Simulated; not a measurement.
# SnSO4 — S-33 nuclear quadrupole resonance

Cell: an entry of the Crystallography Open Database (COD), ions relaxed with PBE at fixed cell.

```cif
data_SnSO4
_symmetry_space_group_name_H-M 'Pnma'
_symmetry_Int_Tables_number 62
_cell_length_a 8.7990
_cell_length_b 5.3190
_cell_length_c 7.1150
_cell_angle_alpha 90.000
_cell_angle_beta 90.000
_cell_angle_gamma 90.000
loop_
_atom_site_label
_atom_site_type_symbol
_atom_site_symmetry_multiplicity
_atom_site_Wyckoff_symbol
_atom_site_fract_x
_atom_site_fract_y
_atom_site_fract_z
Sn Sn 4 c 0.2144 0.2500 0.2159
S S 4 c 0.0724 0.2500 0.6826
O9 O 4 c 0.9192 0.2500 0.6002
O13 O 4 c 0.1981 0.2500 0.5385
O17 O 8 d 0.0937 0.0200 0.8033
```

One atom of each set is listed.

Method: Kohn–Sham DFT, r2SCAN, plane waves and PAW, scalar-relativistic, 500 eV cutoff, Γ-centred 3×5×4 k-points, Fermi–Dirac smearing 0.02 eV.

S-33: I = 3/2, Q = -69.40 mb (year-2017 value). Static lattice, zero field.

(1) At which frequencies do the S-33 NQR lines lie?

Answers

(1) For I = 3/2 there is one line, ν = (|C_Q|/2)(1 + η²/3)^½.

```csv
site,atoms,V_zz (10²¹ V/m²),C_Q (MHz),η,line frequencies (MHz)
S,4,-1.91,3.20,0.71,1.73
```

The largest force is 0.7 eV/Å, so the atoms aren't at the calculated equilibrium and relaxing them would move these values.

Hardware: 1 thread of Arm Neoverse V2 (aarch64; 8 cores open to the job, memory cap 3.0 GiB, no GPU), a shared host with a load of 0.4 a core. Wall time 2.3 min, CPU time 2.3 min, peak memory 1.5 GiB.
